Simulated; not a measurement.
# Is this Zn₄Se₃S stable against decomposition?

Computed with an electronic-structure code, DFT PBE, scalar-relativistic, plane waves, PAW. All cells share a 420 eV cutoff and Γ-centred k meshes spaced at most about 0.3 Å⁻¹ (2π included). No spin polarisation.

Energies over the elements count from the elements' standard structures at the same level, with no fitted energy shifts.

All energies are static (0 K, no zero-point motion). The reference forms of S and Se are held partly by dispersion forces, which this level lacks.

The competitors are the elements and 6 reference phases of this chemical system (from databases or known types: Zn2SeS, ZnS, ZnS2, ZnS3, ZnSe, ZnSe2), relaxed at the same level; other known phases may be missing.

The candidate was reached from: Se and S ordered on zinc blende sites.

```cif
data_structure
_symmetry_space_group_name_H-M 'P-43m'
_symmetry_Int_Tables_number 215
_cell_length_a 5.6590
_cell_length_b 5.6590
_cell_length_c 5.6590
_cell_angle_alpha 90.000
_cell_angle_beta 90.000
_cell_angle_gamma 90.000
_cell_volume 181.23
loop_
_atom_site_label
_atom_site_type_symbol
_atom_site_symmetry_multiplicity
_atom_site_Wyckoff_symbol
_atom_site_fract_x
_atom_site_fract_y
_atom_site_fract_z
_atom_site_occupancy
Zn1 Zn 4 e 0.75656 0.75656 0.75656 1
Se1 Se 3 c 0.50000 0.50000 0.00000 1
S1 S 1 a 0.00000 0.00000 0.00000 1
```

**Question.** Into what would it decompose?

**Answer.** Its formation energy is -0.734 eV/atom. The lowest competing mixture at this composition is this:

| phase | space group | source | share of atoms | ΔE_f (eV/atom) |
| --- | --- | --- | --- | --- |
| ZnS | F-43m (No. 216) | COD | 0.2500 | -0.822 |
| ZnSe | F-43m (No. 216) | Materials Project | 0.7500 | -0.713 |

The mixture lies at -0.740 eV/atom, and the candidate lies 6 meV/atom above it (7 meV/atom from unrounded values). The candidate matches no cell in the subsets of the Crystallography Open Database and the Materials Project at hand. That margin is within the range where metastable phases are often made. Whether it is a true minimum wasn't tested by phonons.
